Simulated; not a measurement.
## Ca2Al3O3 under compression: one row to predict

The cell was found from a proposed guess, not taken from experiment.

Level of theory: DFT PBE, scalar-relativistic, plane waves, PAW. Plane waves to 420 eV, an 8×8×2 mesh through Γ for the 16-atom cell and 0.10 eV Gaussian smearing; no spin polarisation.

```cif
data_structure
_symmetry_space_group_name_H-M 'P 1'
_symmetry_Int_Tables_number 1
_cell_length_a 3.7430
_cell_length_b 3.7430
_cell_length_c 17.1375
_cell_angle_alpha 90.000
_cell_angle_beta 90.000
_cell_angle_gamma 90.000
_cell_volume 240.09
loop_
_atom_site_label
_atom_site_type_symbol
_atom_site_fract_x
_atom_site_fract_y
_atom_site_fract_z
_atom_site_occupancy
Ca1 Ca 0.50000 0.00000 0.57276 1
Ca2 Ca 0.00000 0.50000 0.23047 1
Ca3 Ca 0.00000 0.50000 0.42724 1
Ca4 Ca 0.50000 0.00000 0.76953 1
Al1 Al 0.00000 0.00000 0.00000 1
Al2 Al 0.00000 0.50000 0.88591 1
Al3 Al 0.50000 0.50000 0.00000 1
Al4 Al 0.50000 0.00000 0.11409 1
Al5 Al 0.50000 0.00000 0.33526 1
Al6 Al 0.00000 0.50000 0.66474 1
O1 O 0.50000 0.00000 0.44098 1
O2 O 0.50000 0.50000 0.31675 1
O3 O 0.00000 0.00000 0.31675 1
O4 O 0.00000 0.50000 0.55902 1
O5 O 0.50000 0.50000 0.68325 1
O6 O 0.00000 0.00000 0.68325 1
```

The cell was set to several volumes, with shape and atoms relaxed at each where symmetry leaves them free. Pressure is positive in compression, and energies count from the lowest row. No row has a gap on its mesh.

```csv
row,V (Å³/atom),P (GPa),ΔE (meV/atom)
1,13.205,13.29,67.0
2,13.655,9.17,35.6
3,14.105,?,?
4,14.556,2.60,3.5
5,15.006,0.00,0.0
6,15.456,-2.23,3.2
7,15.906,-4.12,12.2
8,16.506,-6.19,31.7
```

Question: Find B = −V·ΔP/ΔV from rows 4 and 6 and from rows 1 and 2, and from the two its slope B′ and its value B0 at zero pressure.

Answer: Rows 4 and 6 give −(14.556 + 15.456)/2 × (-2.23 − (2.60))/(15.456 − 14.556) = 80.5 GPa at a mean pressure of 0.19 GPa. Rows 1 and 2 give −(13.205 + 13.655)/2 × (9.17 − (13.29))/(13.655 − 13.205) = 123.0 GPa at a mean pressure of 11.23 GPa. So B′ = (123.0 − 80.5)/(11.23 − (0.19)) = 3.85 and B0 = 80.5 − 3.85 × (0.19) = 79.8 GPa. A third-order Birch–Murnaghan fit to all the energies gives B0 = 79.7 GPa and B′ = 4.2.

Question: Estimate the pressure and energy of row 3.

Answer: From row 5, V0 = 15.006 × (1 + (0.00)/79.8) = 15.006 Å³/atom. Murnaghan's form P = (B0/B′)·[(V0/V)^B′ − 1] gives (79.8/3.85) × [(15.006/14.105)^3.85 − 1] = 5.58 GPa; the computed pressure is 5.63 GPa, so the estimate is off by -0.05 GPa. The work of compression from row 4, with the mean of the two pressures, gives ΔE = 3.5 + (5.58 + 2.60)/2 × (14.556 − 14.105)/160.2 × 1000 = 15.0 meV/atom (1 eV/Å³ = 160.2 GPa); the computed value is 14.9 meV/atom.

All volumes keep the k mesh of the relaxed cell. A later test with randomly moved atoms came back to the same energy, though modes that don't fit the test's cell weren't probed.

Wall-clock times with 16 atoms in the input, where recorded: PBE cell relaxation (2 runs), 90 s to 3.7 min each; PBE fixed-volume relaxation (7 runs), 3.2 to 3.6 min each. They ran on one thread of Arm Neoverse V1. Launch command: `dft run input.yaml --threads 1 --pin off --max-ram 2560MiB --backend cpu --events-out ev --progress --plain --runs-dir out`. The times give a sense of scale, and aren't a controlled comparison. The hosts were shared with other jobs. The program was a development build.
